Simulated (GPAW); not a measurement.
TiC:

```
CELL_PARAMETERS angstrom
3.04209 0.00000 0.00000
-1.52104 2.63452 0.00000
0.00000 0.00000 2.69797
ATOMIC_POSITIONS crystal
Ti 0.00000 0.00000 0.50000
C 0.33333 0.66667 0.00000
```

The cell was built by a generator and needn't be a form met in nature.

```yaml
Program: GPAW 26.7.0
Task: relaxation of cell and atoms
Functional: RPBE
Potentials_or_basis: the program's PAW data sets (release 1.2.1) made for this functional
Cutoff: 800 eV
Basis: pw
k_mesh: 10 × 10 × 10
Occupations: fermi-dirac, width 0.05 eV
Spin: no spin polarisation
```

At the start: pressure 4.7 GPa; volume 10.81 Å³/atom.

Question: Where does the relaxation end?

Answer: Over 6 steps the energy falls by 4.2 meV/atom and the volume is 11.06 Å³/atom (+2.3 %); space group P-6m2 (No. 187, to 0.05 Å).

The path:
```csv
step,energy change (eV),largest force (eV/Å),pressure (GPa),volume (Å³)
1,0.0000,0.0000,4.71,21.62
2,-0.0041,0.0000,3.18,21.77
3,-0.0083,0.0000,0.07,22.09
4,-0.0084,0.0000,-0.01,22.10
5,-0.0085,0.0000,-0.16,22.12
6,-0.0085,0.0000,-0.08,22.12
```

Final structure:
```cif
data_structure
_symmetry_space_group_name_H-M 'P 1'
_symmetry_Int_Tables_number 1
_cell_length_a 3.0695
_cell_length_b 3.0695
_cell_length_c 2.7107
_cell_angle_alpha 90.000
_cell_angle_beta 90.000
_cell_angle_gamma 120.000
_cell_volume 22.12
loop_
_atom_site_label
_atom_site_type_symbol
_atom_site_fract_x
_atom_site_fract_y
_atom_site_fract_z
_atom_site_occupancy
Ti1 Ti 0.00000 0.00000 0.50000 1
C1 C 0.33333 0.66667 0.00000 1
```

Caveat: the real-space grid changes only in steps as the cell moves.

The RPBE cell relaxation behind this (2 atoms in its input) needed 2 min on one thread of Arm Neoverse V2. The host was shared, so the time is rough.
